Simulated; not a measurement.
# Stability test of a TiSe cell

Level of theory: DFT PBE, scalar-relativistic, plane waves, PAW. Plane waves to 420 eV, a k mesh through Γ of 18×18×18 on the computed 2-atom cell and Gaussian smearing (0.10 eV); no spin polarisation.

The cell below (2 atoms, Pm-3m (No. 221)) is relaxed within its symmetry. It is a trial structure, and others of TiSe can lie lower.

```xyz
2
Lattice="3.2036 0.0000 0.0000 0.0000 3.2036 0.0000 0.0000 0.0000 3.2036" Properties=species:S:1:pos:R:3 pbc="T T T"
Ti    1.6018    1.6018    1.6018
Se    0.0000    0.0000    0.0000
```

For the test a repeat of it with 8 atoms was strained at random by about 1.5 %, the atoms were moved at random (σ = 0.05 Å), and all was relaxed without symmetry on a coarse k mesh with 0.1 eV smearing.

For metals, differences of a few meV/atom aren't resolved.

(1) What happens?

## Answers

(1) It returns to Pm-3m (No. 221), within 1 meV/atom of the start's energy. So it is a local minimum, stable against the distortions that fit this cell and this draw; softer or longer ones aren't excluded.

Cost: 3 runs of about 13 core-minutes in all, on Arm Neoverse N1 (shared hosts).